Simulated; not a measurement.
Runs of the program on TiSe. The structure is cubic, space group F-43m (No. 216). Conventional cell: a = 6.206 Å, b = 6.206 Å, c = 6.206 Å, α = 90.00°, β = 90.00°, γ = 90.00°. Around Ti (site symmetry -43m) lie 4 Se at 2.69 Å. Se (site symmetry -43m) is surrounded by 4 Ti at 2.69 Å. The cell comes from a database or a generator and needn't be the stable form of this composition.

```csv
task,level,spin,U,k mesh,cutoff (eV),smearing,hubbard projectors,double counting,gap on the mesh (eV),pressure (GPa),moment (μB)
single point,PBE+U,"collinear, random start",Ti d U = 3 eV,5 × 5 × 5,420,gaussian 0.05 eV,ortho-atomic (the default),fll (the default),1.50,-0.5,2.00
projected density of states,r2SCAN+U,off,Ti d U = 1 eV,8 × 8 × 8,500,fermi-dirac 0.05 eV,ortho-atomic (the default),fll (the default),none,-10.7,-
single point,PBEsol+U,"collinear, random start",Ti d U = 2 eV,5 × 5 × 5,420,gaussian 0.05 eV,ortho-atomic (the default),fll (the default),0.80,-3.8,2.00
single point,PBEsol+U,"collinear, random start",Ti d U = 4 eV,5 × 5 × 5,420,gaussian 0.05 eV,ortho-atomic (the default),fll (the default),1.64,-1.5,2.00
projected density of states,r2SCAN+U,off,Ti d U = 5 eV,8 × 8 × 8,500,fermi-dirac 0.05 eV,ortho-atomic (the default),fll (the default),none,(d),-
projected density of states,r2SCAN,off,-,8 × 8 × 8,500,fermi-dirac 0.05 eV,-,-,none,-11.2,-
projected density of states,r2SCAN+U,off,Ti d U = 8 eV,8 × 8 × 8,500,fermi-dirac 0.05 eV,ortho-atomic (the default),fll (the default),none,-6.2,-
projected density of states,r2SCAN+U,off,Ti d U = 2 eV,8 × 8 × 8,500,fermi-dirac 0.05 eV,ortho-atomic (the default),fll (the default),none,(b),-
projected density of states,r2SCAN+U,off,Ti d U = 6 eV,8 × 8 × 8,500,fermi-dirac 0.05 eV,ortho-atomic (the default),fll (the default),none,-7.0,-
projected density of states,r2SCAN+U,off,Ti d U = 4 eV,8 × 8 × 8,500,fermi-dirac 0.05 eV,ortho-atomic (the default),fll (the default),none,-8.0,-
projected density of states,r2SCAN+U,off,Ti d U = 3 eV,8 × 8 × 8,500,fermi-dirac 0.05 eV,ortho-atomic (the default),fll (the default),none,(a),-
single point,PBE,off,-,8 × 8 × 8,420,fermi-dirac 0.05 eV,-,-,none,(c),-
```

Alike in all rows: potentials or basis built-in PAW; cell as given.

Task: Fill in the values left out.

Result: (a) -8.8; (b) -9.7; (c) -9.9; (d) -7.4.

Caveats: the PAW data sets come from PBE, with cores solved anew for the run's functional, which leaves a small shift of forces and pressure (some runs); the density of states is complete only up to the lowest level of the last band computed (some runs); U without spin polarisation on a metal has little footing (some runs); the magnetic or orbital state may not be the lowest (some runs); odd divisions of the mesh miss points on the zone boundary, where band edges often lie, so the gap on the mesh can be too wide (some runs).

A k mesh can miss the band edges, and the runs leave out spin-orbit coupling on Se.

A gap of «none» marks a metal or a gap under the smearing width.

Not every run made on this cell is shown here.

Run times: 12 timed runs behind this (inputs of 2 atoms) took 1.7 to 18 s of wall time each (median 17 s), on 1 to 2 threads of Arm Neoverse V1 or Intel Xeon at 2.3 GHz. Among them: PBE single point, 1.7 s on one thread; PBEsol+U single point (2 runs), 8.9 to 9.7 s each on 2 threads; PBE+U single point, 11 s on 2 threads. Launch command of the longest: `dft run input.yaml --threads 2 --pin off --max-ram 5632MiB --backend cpu --events-out ev --progress --plain --runs-dir out`. The times give a sense of scale, and aren't a controlled comparison. The hosts were shared, and the program was a development build.
